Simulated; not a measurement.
Free-standing sheet of LuTeBr:

```
Lu Te Br
1.0
     4.13364    0.00000    0.00000
    -2.06682    3.57984    0.00000
     0.00000    0.00000   32.00000
Lu Te Br
1 1 1
Direct
  0.00000 0.00000 0.50079
  0.33333 0.66667 0.55255
  0.66667 0.33333 0.44665
```

Computed with DFT PBE+D3(BJ), scalar-relativistic, plane waves, PAW. Plane waves to 420 eV, a k mesh through Γ of 9×9×1 on the computed 3-atom cell and Gaussian smearing (0.02 eV); no spin polarisation. The sheet is isolated along c (Coulomb cut-off).

Without a field its gap is 1.75 eV.

(1) An external electric field is applied along +c with the atoms held. How do the gap, the energy and the largest force respond?

All gaps are read on the mesh alone; along a band path they come out up to 0.01 eV smaller.

Spin-orbit coupling is left out, which matters for the bands of heavy elements. The sheet is a generated trial structure of the 1T type, which may not exist. An odd k mesh misses the midpoints of the zone's edges, so a slab's gap and band edges read on it can be off.

## Answers

(1) 
```json
{"field (V/Å)": "-0.20", "gap": "1.77 eV", "ΔE (meV/cell)": "-23.6", "largest force (eV/Å)": "0.079"}
{"field (V/Å)": "+0.10", "gap": "1.75 eV", "ΔE (meV/cell)": "5.4", "largest force (eV/Å)": "0.034"}
{"field (V/Å)": "+0.20", "gap": "1.74 eV", "ΔE (meV/cell)": "6.5", "largest force (eV/Å)": "0.071"}
{"field (V/Å)": "+0.35", "gap": "1.73 eV", "ΔE (meV/cell)": "0.2", "largest force (eV/Å)": "0.126"}
```

The energies follow ΔE = −p·F − ½·α·F² with |p| = 0.075 e·Å and α = 0.427 e·Å²/V a cell (6.1 Å³ as a polarisability volume), for clamped atoms.

Wall-clock times with 3 atoms in the input: PBE+D3(BJ) single point (4 runs), 21 to 23 s each; PBE+D3(BJ) cell relaxation, 46 s. They ran on 2 threads of Arm Neoverse V2. Launch command: `dft run input.yaml --threads 2 --pin off --max-ram 4096MiB --backend cpu --events-out ev --progress --plain --runs-dir out`. This isn't a like-for-like benchmark. The hosts were shared, so the times are rough. The program was a development build.
